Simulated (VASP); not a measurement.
# BeSe in VASP: one cell, several levels of theory

What does VASP give for zincblende BeSe, under -1.0 % biaxial strain in x and y, free along z, the cell held fixed? Runs: PBE, r2SCAN. The results are then set beside those of the unnamed code for the same cell.

Program: VASP 6.6.1. PAW datasets, plane waves. No spin polarisation and no zero-point or thermal motion.

## (1) The system as given

The cell comes from an earlier relaxation with r2SCAN in another program, then strained, with the atoms relaxed again.

The symmetry is I-4m2 (No. 119, tetragonal); conventional cell a = 3.614 Å, c = 5.202 Å, 16.98 Å³ an atom. Around Be lie 4 Se at 2.23 Å; around Se lie 4 Be at 2.23 Å.

Structure file:

```cif
data_structure
_symmetry_space_group_name_H-M 'P 1'
_symmetry_Int_Tables_number 1
_cell_length_a 3.6460
_cell_length_b 3.6460
_cell_length_c 3.6136
_cell_angle_alpha 60.294
_cell_angle_beta 60.294
_cell_angle_gamma 59.413
_cell_volume 33.96
loop_
_atom_site_label
_atom_site_type_symbol
_atom_site_fract_x
_atom_site_fract_y
_atom_site_fract_z
_atom_site_occupancy
Be1 Be 0.00000 0.00000 0.00000 1
Se1 Se 0.25000 0.25000 0.25000 1
```

## (2) Single point with PBE

Contents of INCAR:

```
ENCUT = 520.000000
SIGMA = 0.020000
EDIFF = 1.00e-07
GGA = PE
PREC = Accurate
IBRION = -1
ISIF = 2
ISMEAR = -1
NBANDS = 11
NELM = 120
NSW = 0
LASPH = .TRUE.
LCHARG = .FALSE.
LWAVE = .FALSE.
LREAL = .FALSE.
```

Contents of KPOINTS:

```
KPOINTS created by Atomic Simulation Environment
0
Gamma
8 8 8
0 0 0
```

Contents of KPOINTS_OPT:

```
special points
7
Reciprocal
0.0000000000 0.0000000000 0.0000000000 1
-0.5000000000 -0.5000000000 0.0000000000 1
-0.3750000000 -0.3750000000 0.2500000000 1
-0.3750000000 0.0000000000 0.3750000000 1
0.0000000000 0.0000000000 0.5000000000 1
-0.5000000000 -0.2500000000 0.2500000000 1
0.0000000000 0.5000000000 0.5000000000 1
```

Contents of POSCAR:

```
Be Se
 1.0000000000000000
     0.0000000000000000    2.5552250208000000    2.6008519902999998
     2.5552250208000000    0.0000000000000000    2.6008519902999998
     2.5552250208000000    2.5552250208000000    0.0000000000000000
 Be  Se
   1   1
Cartesian
  0.0000000000000000  0.0000000000000000  0.0000000000000000
  1.2776125104000000  1.2776125104000000  1.3004259951499999
```

The run uses the recommended PBE PAW datasets (8 valence electrons a neutral cell).

Started as:

```console
> mpirun -np 1 vasp_std
```

Printed to the terminal (iteration lines stand in OSZICAR):

```text
POSCAR found type information on POSCAR BeSe
 POSCAR found :  2 types and       2 ions
 LDA part: xc-table for (Slater+PW92), standard interpolation
 POSCAR, INCAR and KPOINTS ok, starting setup
 FFT: planning ... GRIDC
 FFT: planning ... GRID_SOFT
 FFT: planning ... GRID
 WAVECAR not read
 entering main loop
 Start KPOINTS_OPT (optional k-point list driver)
k-point batch [1-7\7]
```

OSZICAR:

```text
N       E                     dE             d eps       ncg     rms          rms(c)
DAV:   1     0.212944751429E+02    0.21294E+02   -0.36720E+03  1298   0.606E+02
DAV:   2    -0.780146619906E+01   -0.29096E+02   -0.28100E+02  1683   0.109E+02
DAV:   3    -0.896951241655E+01   -0.11680E+01   -0.11662E+01  1732   0.227E+01
DAV:   4    -0.897381477163E+01   -0.43024E-02   -0.43020E-02  1487   0.154E+00
DAV:   5    -0.897382823888E+01   -0.13467E-04   -0.13467E-04  1677   0.891E-02    0.340E+00
DAV:   6    -0.888493136743E+01    0.88897E-01   -0.48538E-02  1525   0.115E+00    0.211E+00
DAV:   7    -0.885137835815E+01    0.33553E-01   -0.91283E-02  1590   0.158E+00    0.247E-01
DAV:   8    -0.885251342072E+01   -0.11351E-02   -0.26973E-03  1460   0.304E-01    0.438E-02
DAV:   9    -0.885264827112E+01   -0.13485E-03   -0.13237E-04  1689   0.756E-02    0.265E-02
DAV:  10    -0.885266138912E+01   -0.13118E-04   -0.17226E-05  1517   0.227E-02    0.522E-03
DAV:  11    -0.885266382844E+01   -0.24393E-05   -0.44694E-06  1598   0.114E-02    0.275E-03
DAV:  12    -0.885266389427E+01   -0.65827E-07   -0.21858E-07  1588   0.293E-03
   1 F= -.88526639E+01 E0= -.88526639E+01  d E =-.324791E-10
       N       E                     dE             ncg
DAV:   1     0.853288126905E+03   -0.19487E+04      154
DAV:   2     0.648274994929E+03   -0.20501E+03      204
DAV:   3     0.640881416675E+03   -0.73936E+01      233
DAV:   4     0.640860447446E+03   -0.20969E-01      192
DAV:   5     0.640860392286E+03   -0.55160E-04      197
DAV:   6     0.640860391948E+03   -0.33801E-06      216
DAV:   7     0.640860391945E+03   -0.29705E-08      175
```

The lines after F= are the extra pass for the points of KPOINTS_OPT, at fixed density; their E is not a total energy.

OUTCAR, selected sections:

```text
k-points           NKPTS =     59   k-points in BZ     NKDIM =     59   number of bands    NBANDS=     11

   NELECT =       8.0000    total number of electrons

   dimension x,y,z NGX =    28 NGY =   28 NGZ =   28
   dimension x,y,z NGXF=    56 NGYF=   56 NGZF=   56

  energy-cutoff  :      520.00
  volume of cell :       33.96
      direct lattice vectors                 reciprocal lattice vectors
     0.000000000  2.555225021  2.600851990    -0.195677483  0.195677483  0.192244696
     2.555225021  0.000000000  2.600851990     0.195677483 -0.195677483  0.192244696
     2.555225021  2.555225021  0.000000000     0.195677483  0.195677483 -0.192244696

 k-points in reciprocal lattice and weights: KPOINTS created by Atomic Simulation Env
   0.00000000  0.00000000  0.00000000       0.002
   0.12500000  0.00000000  0.00000000       0.016
   0.25000000  0.00000000  0.00000000       0.016
   0.37500000  0.00000000  0.00000000       0.016
   0.50000000  0.00000000  0.00000000       0.008
   0.12500000  0.12500000  0.00000000       0.004
   0.25000000  0.12500000  0.00000000       0.016
   0.37500000  0.12500000  0.00000000       0.016
[... 51 more k-points ...]

 E-fermi :   3.7782

 k-point     1 :       0.0000    0.0000    0.0000
  band No.  band energies     occupation
      1     -10.4340      2.00000
      2       3.3117      2.00000
      3       3.4111      2.00000
      4       3.4111      2.00000
      5       7.7565      0.00000
      6       8.3775      0.00000
      7       8.3775      0.00000
      8       8.4121      0.00000
      9      15.4157      0.00000
     10      15.6865      0.00000
     11      16.1028      0.00000

 k-point     2 :       0.1250    0.0000    0.0000
  band No.  band energies     occupation
      1     -10.2800      2.00000
      2       2.0621      2.00000
      3       3.1250      2.00000
      4       3.2087      2.00000
      5       7.9541      0.00000
      6       8.7300      0.00000
      7       8.7460      0.00000
      8       9.5329      0.00000
      9      14.8103      0.00000
     10      15.1142      0.00000
     11      15.5920      0.00000

 k-point     3 :       0.2500    0.0000    0.0000
  band No.  band energies     occupation
      1      -9.8609      2.00000
      2      -0.0317      2.00000
      3       2.6906      2.00000
      4       2.8110      2.00000
      5       7.8601      0.00000
      6       9.2678      0.00000
      7       9.3049      0.00000
      8      11.7304      0.00000
      9      14.5832      0.00000
     10      14.7094      0.00000
     11      15.4595      0.00000

 k-point     4 :       0.3750    0.0000    0.0000
  band No.  band energies     occupation
      1      -9.3438      2.00000
      2      -1.6883      2.00000
      3       2.3445      2.00000
      4       2.4943      2.00000
      5       7.7484      0.00000
      6       9.3501      0.00000
      7       9.4538      0.00000
      8      13.1602      0.00000
      9      15.7196      0.00000
     10      15.8851      0.00000
     11      16.0235      0.00000

 k-point     5 :       0.5000    0.0000    0.0000
  band No.  band energies     occupation
      1      -9.0840      2.00000
      2      -2.3421      2.00000
      3       2.2185      2.00000
      4       2.3793      2.00000
      5       7.7034      0.00000
      6       9.2934      0.00000
      7       9.4146      0.00000
      8      13.3943      0.00000
      9      16.8940      0.00000
     10      17.5969      0.00000
     11      17.7885      0.00000

 k-point     6 :       0.1250    0.1250    0.0000
  band No.  band energies     occupation
      1     -10.2339      2.00000
      2       2.2042      2.00000
      3       2.8103      2.00000
      4       2.8103      2.00000
      5       7.8826      0.00000
      6       9.1102      0.00000
      7       9.3373      0.00000
      8       9.3373      0.00000
      9      13.3310      0.00000
     10      16.1016      0.00000
     11      16.4201      0.00000

 k-point     7 :       0.2500    0.1250    0.0000
  band No.  band energies     occupation
      1      -9.9065      2.00000
      2       0.5907      2.00000
      3       2.3429      2.00000
      4       2.4362      2.00000
      5       7.9990      0.00000
      6       9.2455      0.00000
      7      10.1474      0.00000
      8      10.5951      0.00000
      9      13.3527      0.00000
     10      16.1639      0.00000
     11      16.5490      0.00000

[... the tables of k-points 8 to 59 left out ...]

  Total        0.5027474      0.5027474      0.1955096      0.0000000      0.0000000     -0.0000000
  in kB       23.7168226     23.7168226      9.2230548      0.0000000      0.0000000     -0.0000000
  external PRESSURE =      18.8855667 kB  Pullay stress =       0.0000000 kB

 POSITION                                       TOTAL-FORCE (eV/Angst)
 -----------------------------------------------------------------------------------
      0.00000      0.00000      0.00000         0.000000      0.000000      0.000000
      1.27761      1.27761      1.30043        -0.000000     -0.000000     -0.000000
 -----------------------------------------------------------------------------------
    total drift:                                0.000000      0.000000      0.000000

  FREE ENERGIE OF THE ION-ELECTRON SYSTEM (eV)
  ---------------------------------------------------
  free  energy   TOTEN  =        -8.8526638943 eV

  energy  without entropy=       -8.8526638942  energy(sigma->0) =       -8.85266389
```

Hardware: 1 MPI rank of Intel Xeon Platinum 8488C, shared host.

The levels at the points of KPOINTS_OPT are read from vasprun.xml.

Band energies at the special points (eV, zero at the top of v, the last band that the electrons fill by count):

```csv
point,v−1,v,c,c+1
Γ,0.00,0.00,4.35,4.97
X,-2.61,-2.61,2.67,4.28
U,-4.06,-2.16,3.82,6.96
K,-4.07,-2.30,3.66,6.72
L,-1.19,-1.03,4.29,5.88
W,-3.84,-3.34,6.17,7.19
```

The PBE gap is 2.54 eV and indirect (Γ to (0.50, 0.00, 0.50)), with 4.35 eV as the least direct one. The pressure is 1.89 GPa; the forces vanish within 0.01 eV/Å.

## (3) Single point with r2SCAN

Contents of INCAR:

```
ENCUT = 520.000000
SIGMA = 0.010000
EDIFF = 1.00e-07
ALGO = Normal
METAGGA = R2SCAN
PREC = Accurate
IBRION = -1
ISIF = 2
ISMEAR = 0
NBANDS = 11
NELM = 120
NSW = 0
LASPH = .TRUE.
LCHARG = .TRUE.
LELF = .TRUE.
LWAVE = .FALSE.
LREAL = .FALSE.
```

KPOINTS is that of step 2.

KPOINTS_OPT is that of step 2.

POSCAR is that of step 2.

Started as:

```console
> mpirun -np 1 vasp_std
```

Standard output, without the iteration lines:

```text
POSCAR found type information on POSCAR BeSe
 POSCAR found :  2 types and       2 ions
 -----------------------------------------------------------------------------
|                                                                             |
|                                                                             |
|     You enforced a specific xc type in the INCAR file but a different       |
|     I HOPE YOU KNOW WHAT YOU ARE DOING!                                     |
|                                                                             |
 -----------------------------------------------------------------------------

 LDA part: xc-table for (None), standard interpolation
 POSCAR, INCAR and KPOINTS ok, starting setup
 FFT: planning ... GRIDC
 FFT: planning ... GRID_SOFT
 FFT: planning ... GRID
 WAVECAR not read
 entering main loop
 Start KPOINTS_OPT (optional k-point list driver)
k-point batch [1-7\7]
```

OSZICAR:

```text
N       E                     dE             d eps       ncg     rms          rms(c)
DAV:   1     0.981157837714E+01    0.98116E+01   -0.37964E+03  1298   0.624E+02
DAV:   2    -0.205832578561E+02   -0.30395E+02   -0.29328E+02  1661   0.112E+02
DAV:   3    -0.218060455216E+02   -0.12228E+01   -0.12209E+01  1716   0.237E+01
DAV:   4    -0.218103726344E+02   -0.43271E-02   -0.43268E-02  1496   0.157E+00
DAV:   5    -0.218103857727E+02   -0.13138E-04   -0.13138E-04  1666   0.903E-02    0.378E+00
DAV:   6    -0.205203841070E+02    0.12900E+01   -0.26480E-01  1396   0.332E+00    0.264E+00
DAV:   7    -0.205226993670E+02   -0.23153E-02   -0.11407E-01  1585   0.233E+00    0.301E-01
DAV:   8    -0.205240737286E+02   -0.13744E-02   -0.24802E-03  1686   0.349E-01    0.133E-01
DAV:   9    -0.205246540336E+02   -0.58030E-03   -0.69925E-04  1538   0.202E-01    0.533E-02
DAV:  10    -0.205246491442E+02    0.48894E-05   -0.36477E-05  1659   0.465E-02    0.168E-02
DAV:  11    -0.205246501014E+02   -0.95716E-06   -0.56954E-06  1544   0.108E-02    0.551E-03
DAV:  12    -0.205246507501E+02   -0.64874E-06   -0.33430E-07  1531   0.432E-03    0.719E-04
DAV:  13    -0.205246507190E+02    0.31095E-07   -0.22151E-08   865   0.102E-03
   1 F= -.20524651E+02 E0= -.20524651E+02  d E =-.712958E-18
       N       E                     dE             ncg
DAV:   1     0.841331971152E+03   -0.19607E+04      154
DAV:   2     0.625126987153E+03   -0.21620E+03      198
DAV:   3     0.617653181434E+03   -0.74738E+01      225
DAV:   4     0.617631405941E+03   -0.21775E-01      192
DAV:   5     0.617631348069E+03   -0.57872E-04      197
DAV:   6     0.617631347717E+03   -0.35192E-06      205
DAV:   7     0.617631347714E+03   -0.29391E-08      184
```

Parts of OUTCAR:

```text
k-points           NKPTS =     59   k-points in BZ     NKDIM =     59   number of bands    NBANDS=     11

   NELECT =       8.0000    total number of electrons

   dimension x,y,z NGX =    28 NGY =   28 NGZ =   28
   dimension x,y,z NGXF=    56 NGYF=   56 NGZF=   56

  energy-cutoff  :      520.00
  volume of cell :       33.96
      direct lattice vectors                 reciprocal lattice vectors
     0.000000000  2.555225021  2.600851990    -0.195677483  0.195677483  0.192244696
     2.555225021  0.000000000  2.600851990     0.195677483 -0.195677483  0.192244696
     2.555225021  2.555225021  0.000000000     0.195677483  0.195677483 -0.192244696

 k-points in reciprocal lattice and weights: KPOINTS created by Atomic Simulation Env
   0.00000000  0.00000000  0.00000000       0.002
   0.12500000  0.00000000  0.00000000       0.016
   0.25000000  0.00000000  0.00000000       0.016
   0.37500000  0.00000000  0.00000000       0.016
   0.50000000  0.00000000  0.00000000       0.008
   0.12500000  0.12500000  0.00000000       0.004
   0.25000000  0.12500000  0.00000000       0.016
   0.37500000  0.12500000  0.00000000       0.016
[... 51 more k-points ...]

 E-fermi :   3.2236

 k-point     1 :       0.0000    0.0000    0.0000
  band No.  band energies     occupation
      1     -11.2124      2.00000
      2       3.0646      2.00000
      3       3.1679      2.00000
      4       3.1679      2.00000
      5       8.2720      0.00000
      6       8.7151      0.00000
      7       8.7151      0.00000
      8       8.7447      0.00000
      9      16.0590      0.00000
     10      16.1389      0.00000
     11      16.4956      0.00000

 k-point     2 :       0.1250    0.0000    0.0000
  band No.  band energies     occupation
      1     -11.0503      2.00000
      2       1.8215      2.00000
      3       2.8785      2.00000
      4       2.9656      2.00000
      5       8.3835      0.00000
      6       9.0801      0.00000
      7       9.0932      0.00000
      8       9.9512      0.00000
      9      15.2180      0.00000
     10      15.5328      0.00000
     11      16.3327      0.00000

 k-point     3 :       0.2500    0.0000    0.0000
  band No.  band energies     occupation
      1     -10.6090      2.00000
      2      -0.3349      2.00000
      3       2.4365      2.00000
      4       2.5627      2.00000
      5       8.2535      0.00000
      6       9.6282      0.00000
      7       9.6723      0.00000
      8      12.2472      0.00000
      9      15.0127      0.00000
     10      15.1368      0.00000
     11      16.1563      0.00000

 k-point     4 :       0.3750    0.0000    0.0000
  band No.  band energies     occupation
      1     -10.0642      2.00000
      2      -2.0613      2.00000
      3       2.0805      2.00000
      4       2.2378      2.00000
      5       8.1235      0.00000
      6       9.6933      0.00000
      7       9.8068      0.00000
      8      13.7218      0.00000
      9      16.3613      0.00000
     10      16.4065      0.00000
     11      16.6287      0.00000

 k-point     5 :       0.5000    0.0000    0.0000
  band No.  band energies     occupation
      1      -9.7903      2.00000
      2      -2.7452      2.00000
      3       1.9502      2.00000
      4       2.1192      2.00000
      5       8.0723      0.00000
      6       9.6252      0.00000
      7       9.7557      0.00000
      8      13.9483      0.00000
      9      17.6526      0.00000
     10      18.2385      0.00000
     11      18.4521      0.00000

 k-point     6 :       0.1250    0.1250    0.0000
  band No.  band energies     occupation
      1     -11.0018      2.00000
      2       1.9692      2.00000
      3       2.5650      2.00000
      4       2.5650      2.00000
      5       8.2396      0.00000
      6       9.5591      0.00000
      7       9.7071      0.00000
      8       9.7071      0.00000
      9      13.7437      0.00000
     10      16.8293      0.00000
     11      16.8404      0.00000

 k-point     7 :       0.2500    0.1250    0.0000
  band No.  band energies     occupation
      1     -10.6569      2.00000
      2       0.3096      2.00000
      3       2.0880      2.00000
      4       2.1862      2.00000
      5       8.3476      0.00000
      6       9.6527      0.00000
      7      10.5539      0.00000
      8      10.9881      0.00000
      9      13.8488      0.00000
     10      16.6217      0.00000
     11      17.3127      0.00000

[... the tables of k-points 8 to 59 left out ...]

  Total        0.3808923      0.3808923      0.0613979      0.0000000      0.0000000     -0.0000000
  in kB       17.9683787     17.9683787      2.8964110      0.0000000      0.0000000     -0.0000000
  external PRESSURE =      12.9443895 kB  Pullay stress =       0.0000000 kB

 POSITION                                       TOTAL-FORCE (eV/Angst)
 -----------------------------------------------------------------------------------
      0.00000      0.00000      0.00000         0.000000      0.000000      0.000000
      1.27761      1.27761      1.30043        -0.000000     -0.000000     -0.000000
 -----------------------------------------------------------------------------------
    total drift:                                0.000000      0.000000      0.000000

  FREE ENERGIE OF THE ION-ELECTRON SYSTEM (eV)
  ---------------------------------------------------
  free  energy   TOTEN  =       -20.5246507190 eV

  energy  without entropy=      -20.5246507190  energy(sigma->0) =      -20.52465072
```

Hardware: 1 MPI rank of Intel Xeon Platinum 8488C, shared host.

The levels at the points of KPOINTS_OPT are read from vasprun.xml.

Levels at the named points, in eV from the top of band v (v: the last filled band by count, c: the next):

```csv
point,v−1,v,c,c+1
Γ,0.00,0.00,5.10,5.55
X,-2.67,-2.67,3.15,4.75
U,-4.14,-2.21,4.32,7.55
K,-4.16,-2.35,4.16,7.30
L,-1.22,-1.05,4.90,6.46
W,-3.93,-3.39,6.66,8.01
```

The r2SCAN gap is 3.02 eV and indirect (Γ to (0.00, 0.50, 0.50)), with 5.10 eV as the least direct one. Pressure: 1.29 GPa; the forces vanish within 0.01 eV/Å.

Axes a, b and c in the maps are those of this run's conventional cell (a, b, c = 3.614, 3.614, 5.202 Å).

Density in a lattice plane of the grid's cell (edges 3.61 and 5.20 Å, at 0.000 of the third edge), which holds Be and Se.

Ten even steps from '0' (-0.37 e/Å³) to '9' (0.91 e/Å³):
```
3344433333334443
4443333333333344
4443333333333344
4433333333333334
3333333333333333
3333333333333333
3333333333333333
3333333333333333
3333333333333333
3333334444433333
3333445666544333
3334467898764433
3334679888976433
3345788535887543
3446897202798644
4456898535898654
4456899989998654
4456678999876654
3445566666665544
3344444444444443
```
Columns run along the first of these edges and rows up along the second, over one cell in 16 and 20 even steps from the bottom left corner. Atoms in the plane (fractional): Be at (0.00, 0.00), Se at (0.50, 0.25).

ELF in the same plane.

Ten even steps from '0' (0.00) to '9' (0.93):
```
0001234444432100
1111111111111111
2221100000001122
2221000000000122
1111000000000111
1100000000000001
0000000000000000
0000000111000000
0000012343210000
0000246676642000
0012567888765210
0024788888887420
0136888878888631
1257887656788752
1368987434789863
2479998656899974
2489999878999984
1379999989999973
0147999888999741
0014677777776410
```
Columns run along the first of these edges and rows up along the second, over one cell in 16 and 20 even steps from the bottom left corner. Atoms in the plane (fractional): Be at (0.00, 0.00), Se at (0.50, 0.25).

Both are smooth fields of the valence electrons: close to the nuclei they are not physical.

Outside the cores ELF peaks at 0.93 on the Se–Be line, 1.1 Å from Se.

## (4) Summary

```
 level  gap (eV)  pressure (GPa)  unnamed: gap (eV)  unnamed: pressure (GPa)
   PBE      2.54            1.89              2.56                    1.69
r2SCAN      3.02            1.29              3.02                    1.02
```

**Reading.** The gap spans 2.54 eV (PBE) to 3.02 eV (r2SCAN). The pressure is highest with PBE (1.9 GPa) and lowest with r2SCAN (1.3 GPa), which orders the cells that they would relax to. The two programs agree on the gap within 0.02 eV, far less than the spread between functionals. Each program uses its own PAW datasets and cutoff. VASP's cell holds 8 valence electrons and the unnamed code's 18.

Wall times with 2 atoms in the input: PBE single point, 17 s; r2SCAN single point, 63 s. They ran on one MPI rank of Intel Xeon Platinum 8488C. This isn't a like-for-like benchmark. The machines were shared with other jobs, which can slow a run.
